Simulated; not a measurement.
# AgF: the band gap up the ladder of functionals

One table from this session's results is given with a row withheld; the runs are named, their logs left out.

Program: an electronic-structure code. PAW datasets, plane waves. Spin-unpolarised throughout. Whether this structure exists isn't addressed.

## The cell

The cell was relaxed beforehand with r2SCAN.

It is hexagonal, P6_3mc (No. 186); conventional cell a = 3.086 Å, c = 7.444 Å, 15.35 Å³ an atom. Ag has 4 F at 2.15–2.38 Å; F has 4 Ag at 2.15–2.38 Å.

Structure file:

```cif
data_structure
_symmetry_space_group_name_H-M 'P 1'
_symmetry_Int_Tables_number 1
_cell_length_a 3.0859
_cell_length_b 3.0859
_cell_length_c 7.4439
_cell_angle_alpha 90.000
_cell_angle_beta 90.000
_cell_angle_gamma 120.000
_cell_volume 61.39
loop_
_atom_site_label
_atom_site_type_symbol
_atom_site_fract_x
_atom_site_fract_y
_atom_site_fract_z
_atom_site_occupancy
Ag1 Ag 0.33333 0.66667 0.04322 1
Ag2 Ag 0.66667 0.33333 0.54322 1
F1 F 0.33333 0.66667 0.33178 1
F2 F 0.66667 0.33333 0.83178 1
```

Set-up of the first run:

File input.yaml:

```yaml
crystal:
  lattice:
    - [3.0859239877, 0.0, 0.0]
    - [-1.5429619939, 2.6724885675, 0.0]
    - [0.0, 0.0, 7.4438769549]
  atoms:
    - { symbol: Ag, position: [0.3333333333, 0.6666666667, 0.0432211448] }
    - { symbol: Ag, position: [0.6666666667, 0.3333333333, 0.5432211448] }
    - { symbol: F, position: [0.3333333333, 0.6666666667, 0.3317788552] }
    - { symbol: F, position: [0.6666666667, 0.3333333333, 0.8317788552] }
kpoints:
  mp_grid: { grid: [12, 12, 4] }
  band_path:
    path:
      - [[0.0, 0.0, 0.0], [0.5, -3.791237689125e-17, 2.581207738281e-34], [0.3333333333333, 0.3333333333333, 2.454265817754e-34], [0.0, 0.0, 0.0], [-5.556956734979e-52, 2.778478367489e-52, 0.5], [0.5, -3.791237689125e-17, 0.5], [0.3333333333333, 0.3333333333333, 0.5], [-5.556956734979e-52, 2.778478367489e-52, 0.5]]
      - [[0.5, -3.791237689125e-17, 0.5], [0.5, -3.791237689125e-17, 2.581207738281e-34]]
      - [[0.3333333333333, 0.3333333333333, 0.5], [0.3333333333333, 0.3333333333333, 2.454265817754e-34]]
    npoints: 10
hamiltonian:
  xc: pbe
scf:
  occupations: { method: fermi_dirac, width: 0.02 }
  n_extra_bands: 5
output:
  forces: true
  stress: true
  eigenvalues: true
```

Run with:

```
> dft run input.yaml --threads 2 --pin off --max-ram 2211MiB --backend cpu --events-out ev --progress --plain --runs-dir out
```

Among the steps run: PBE band path; r2SCAN; HSE06 at the same geometry; PBE+SOC at the same geometry; Single point with PBE0; LDA; DDH-PBE0 at the same geometry; HSE06+SOC; Hartree-Fock; Single point with r2SCAN0.

One of the session's tables, all rows but one given; the rest of the session is left out.

| level | gap (eV) |
| --- | --- |
| PBE | 0.37 |
| r2SCAN | 0.73 |
| HSE06 | 1.87 |
| PBE+SOC | 0.24 |
| PBE0 | 2.61 |
| LDA | 0.22 |
| DDH-PBE0 | 2.00 |
| HSE06+SOC | 1.71 |
| Hartree-Fock | 10.81 |
| r2SCAN0 | ? |

Estimate the missing values for r2SCAN0.

As computed: gap (eV): 2.92. In the column «gap (eV)» it lies between PBE0 (2.61) and Hartree-Fock (10.81).

Meshes: PBE 12×12×4, r2SCAN 12×12×4, HSE06 6×6×2, PBE+SOC 12×12×4, PBE0 6×6×2, LDA 12×12×4, DDH-PBE0 6×6×2, HSE06+SOC 6×6×2, Hartree-Fock 6×6×2, r2SCAN0 6×6×2

The gap runs from 0.22 eV (LDA) to 10.81 eV (Hartree-Fock). PBE reaches 20 % of the HSE06 value, and r2SCAN 39 %. PBE0 lies 0.74 eV above HSE06, which differs from it by screening the long-range exchange.

To keep in mind: Warnings in the runs' records: stress exchange threshold loose, stress scf threshold loose.

Time and hardware: 10 timed runs behind this (inputs of 4 atoms) took 5.7 s to 3.8 min of wall time each (median 49 s), on 2 threads of Arm Neoverse V1. Of these: LDA single point, 5.7 s; PBE band structure, 8.9 s; r2SCAN single point, 12 s; HSE06 single point, 49 s; PBE0 single point, 49 s; r2SCAN0 single point, 69 s. This isn't a like-for-like benchmark. The hosts were shared, so the times are rough. The program was a development build.
